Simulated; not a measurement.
**LiF (honeycomb monolayer): the band gap by level of theory**

All numbers come from an electronic-structure code. Spin-unpolarised throughout. Whether this structure exists isn't addressed.

A free-standing honeycomb monolayer of LiF, relaxed with r2SCAN. The sheet's in-plane cell has a = 3.086 Å, b = 3.086 Å (γ = 120.0°), and its outermost atoms lie 0.00 Å apart along the normal. Around Li lie 3 F at 1.78 Å; around F lie 3 Li at 1.78 Å.

```yaml
crystal:
  lattice:
    - [3.08604, 0.00000, 0.00000]
    - [-1.54302, 2.67259, 0.00000]
    - [0.00000, 0.00000, 24.60000]
  atoms:
    - { symbol: Li, position: [0.33333, 0.66667, 0.33333] }
    - { symbol: F, position: [0.66667, 0.33333, 0.33333] }
```
Two periodic directions, a and b.

Relaxed lattice by functional, symmetry kept:
```tsv
functional	k mesh	a (Å)	thickness (Å)
PBE	12×12×1	3.118	0.00
r2SCAN	12×12×1	3.086	0.00
PBEsol	12×12×1	3.097	0.00
LDA	12×12×1	3.032	0.00
```

Gaps on the r2SCAN cell, each the least over its mesh and the special points:

| level | k mesh | gap (eV) | kind | edges | least direct gap (eV) |
| --- | --- | --- | --- | --- | --- |
| LDA | 12×12×1 | 6.99 | indirect | K → Γ | 7.15 |
| PBE | 12×12×1 | 6.80 | indirect | K → Γ | 6.93 |
| r2SCAN | 12×12×1 | 7.72 | indirect | K → Γ | 7.84 |
| HSE06 | 6×6×1 | 8.65 | indirect | K → Γ | 8.80 |
| PBE0 | 6×6×1 | 9.34 | indirect | K → Γ | 9.49 |

PBE: smearing of 0.02 eV; the others have fixed occupations.
Wave cutoffs: 420 eV, 500 eV (r2SCAN). Set aside, since their points miss a band edge that the other levels read or their mesh is too coarse: r2SCAN0, Hartree-Fock.

With HSE06 the valence top lies at K and the conduction bottom at Γ, 8.65 eV higher; the smallest vertical gap, at Γ, is 8.80 eV.

r2SCAN covers 49 % of the step from PBE to HSE06. Among these functionals the gap stays indirect.

The meshes of the hybrids are coarse, so their gaps aren't converged to the digits shown.

Cost: 9 timed runs behind this (inputs of 2 atoms) took 1.8 to 21 s of wall time each (median 8.4 s), on 2 threads of AMD EPYC 7R13 (Zen 3), plus one NVIDIA H100 GPU for 6 of the runs. Of these: LDA single point, 1.8 s on 2 threads; r2SCAN relaxation, 7.5 s on one NVIDIA H100 GPU, with 2 threads; LDA relaxation, 12 s on one NVIDIA H100 GPU, with 2 threads; PBE0 single point, 21 s on one NVIDIA H100 GPU, with 2 threads. The times give a sense of scale, and aren't a controlled comparison. The hosts were shared, so the times are rough. The program was a development build.
